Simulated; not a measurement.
An input:

```yaml
crystal:
  lattice:
    - [0.0, 2.5508972696, 2.5508972696]
    - [2.5508972696, 0.0, 2.5508972696]
    - [2.5508972696, 2.5508972696, 0.0]
  atoms:
    - { symbol: V, position: [0.125, 0.125, 0.125] }
    - { symbol: V, position: [0.875, 0.875, 0.875] }
hamiltonian:
  xc: lda
  pseudopotentials:
    kind: paw
    paw:
      V: "pseudopotentials/V.paw"
basis:
  ecutwfc: 420
  fft_grid_basis: typed
kpoints:
  mp_grid: { grid: [17, 17, 17], shift: [0, 0, 0] }
magnetization:
  spin_polarized: false
scf:
  occupations: { method: fermi_dirac, width: 0.1 }
output:
  write_density: true
  write_potential: true
  elf: true
  volumetric_format: npy
```

Terminal output

```
Warning: the record states the generating functional pbe (its physics header spells it `PBE`), which answers neither for hamiltonian.xc's functional nor for the lda family's — results may be inconsistent (PPs are generated against a specific XC)
Engine: dft, aarch64-unknown-linux-gnu
Pseudopotentials: kind: paw
Pseudopotential: V, paw, valence charge 13, recommended cutoff 420 eV (normal) 
Functional definition: SPW92
  exchange = slater_x
  correlation = pw_c
Crystal: 2 atoms, lattice volume = 33.198 Å³
Basis set: ecut = 420 eV, 645 PW (Γ)
Bands: 17, of which v1, the nominal top of the filled ones, is band 13 counted from 1 (12 counted from 0)
Symmetry: 48 space group operations
Space group: Fd-3m (ITA 227), of the structure as read, at distance tolerance 3.2e-5 Å
k-points: 165 of 4913
Non-local potential: V, projectors of the file, l = 0: 3, l = 1: 2, l = 2: 3, l = 3: 1
PAW form: soft (Blöchl's): semilocal exchange-correlation on the pseudo side does not see the compensation charge
PAW frozen core: V, regenerated for the run's functional, and the local potential with it (the file was generated under x = pbe(κ = 0.804, μ = 0.2195149727645171), c = pbe(β = 0.06672455060314922))
PAW one-centre angular grid: V, 590 points (default); XC on 64 Gauss nodes
Initial density: superposition of atomic densities (neutral atoms: chi_scale 0, normalization atom), corrected by the library's trained network
Initial wavefunctions: pseudopotential atomic-orbital guess
Functional: x = slater, c = lda
SCF iter   1: F=—  HF=-5716.158021 eV  |F-HF|=—  |Δ(HF+E_count)|=         —  Δρ=1.39e-2  dr2=3.27e-2  ethr=1.77e-3  ⟨swp⟩=3.2  Hψ=11197  notcnv=0
SCF iter   2: F=—  HF=-5716.152309 eV  |F-HF|=—  |Δ(HF+E_count)|=   5.71e-3  Δρ=6.73e-3  dr2=7.36e-3  ethr=1.26e-4  ⟨swp⟩=1.2  Hψ=4171  notcnv=0
SCF iter   3: F=—  HF=-5716.151945 eV  |F-HF|=—  |Δ(HF+E_count)|=   3.64e-4  Δρ=1.32e-3  dr2=4.11e-4  ethr=2.83e-5  ⟨swp⟩=2.2  Hψ=3455  notcnv=0
SCF iter   4: F=—  HF=-5716.151952 eV  |F-HF|=—  |Δ(HF+E_count)|=   6.67e-6  Δρ=2.63e-4  dr2=2.02e-5  ethr=1.58e-6  ⟨swp⟩=2.2  Hψ=3364  notcnv=0
SCF iter   5: F=—  HF=-5716.151956 eV  |F-HF|=—  |Δ(HF+E_count)|=   4.36e-6  Δρ=7.92e-5  dr2=2.49e-6  ethr=7.76e-8  ⟨swp⟩=2.3  Hψ=5004  notcnv=0
SCF iter   6: F=-5716.151956 eV  HF=-5716.151956 eV  |F-HF|=2.37e-8  |Δ(HF+E_count)|=   2.59e-7  Δρ=1.17e-5  dr2=2.93e-8  ethr=3.85e-10  ⟨swp⟩=1.3  Hψ=7080  notcnv=0
SCF 1 converged in 6 iterations: F = -5716.151956 eV  dr2 = 2.93e-8
SCF converged after 6 iterations
Free energy (F): -5716.151956 eV
Harris-Foulkes:  -5716.151956 eV  (|F-HF|=2.37e-8)
Internal energy: -5716.013958 eV  (E = F + TS)
E sigma→0 (E₀):  -5716.082957 eV
Entropy (-TS):   -0.137998 eV (-68.999 meV/atom)
Fermi energy:    12.586353 eV
--- Per-component energies (eV) ---
  E_band       = -381.726670
  E_kinetic    = 678.256162
  E_local      = -2485.373028  (includes V_loc(G=0)·N_el)
  E_nonlocal   = -67.279151
  E_hartree    = 1115.792933
  E_xc         = -256.229571
  E_vxc        = -326.608934  (∫ρ·V_xc dr)
  E_paw        = -2132.388294  (= ΣΔE_a)
  E_vpaw       = -412.305959  (= ΣTr[D̂ρ^β])
  E_aug_tail   = 0.000560  (compensation charges beyond the density's cutoff)
  E_ewald      = -2569.485869
  E_core_change = 0.692300  (= ΣΔE_core)
  E_smearing   = -0.137998  (= −TS)
  E_closure    = -0.000000  (closes the sum)
  Σ components = -5716.151956   (vs F -5716.151956, Δ=0.00e0)
--- Band table (eV; the first three rows and the last of 165) ---
  k-point 0: bands = ["-50.5610", "-49.6395", "-24.9605", "-24.9605", "-24.9605", "-23.8275", "-23.8275", "-23.8275", "7.0650", "11.1812", "11.1812", "11.9524", "11.9524", "11.9524", "14.2441", "14.2441", "14.2441"]
  k-point 1: bands = ["-50.5553", "-49.6456", "-24.9661", "-24.9661", "-24.9612", "-23.8273", "-23.8216", "-23.8216", "7.1353", "11.1402", "11.1402", "11.9540", "12.0200", "12.0200", "14.1719", "14.2338", "14.2338"]
  k-point 2: bands = ["-50.5386", "-49.6635", "-24.9819", "-24.9819", "-24.9633", "-23.8267", "-23.8051", "-23.8051", "7.3426", "11.0590", "11.0590", "11.9639", "12.1694", "12.1694", "13.9609", "14.2150", "14.2150"]
  k-point 164: bands = ["-50.1401", "-50.0774", "-25.2754", "-25.2539", "-24.4487", "-24.3344", "-23.5336", "-23.5165", "9.8711", "9.9485", "12.2701", "12.4384", "12.9828", "13.0774", "13.3578", "13.5109", "16.8311"]
```

Run time: the run behind this (2 atoms in its input) took 2.2 s of wall time on 2 threads (processor not recorded). The program was a development build.
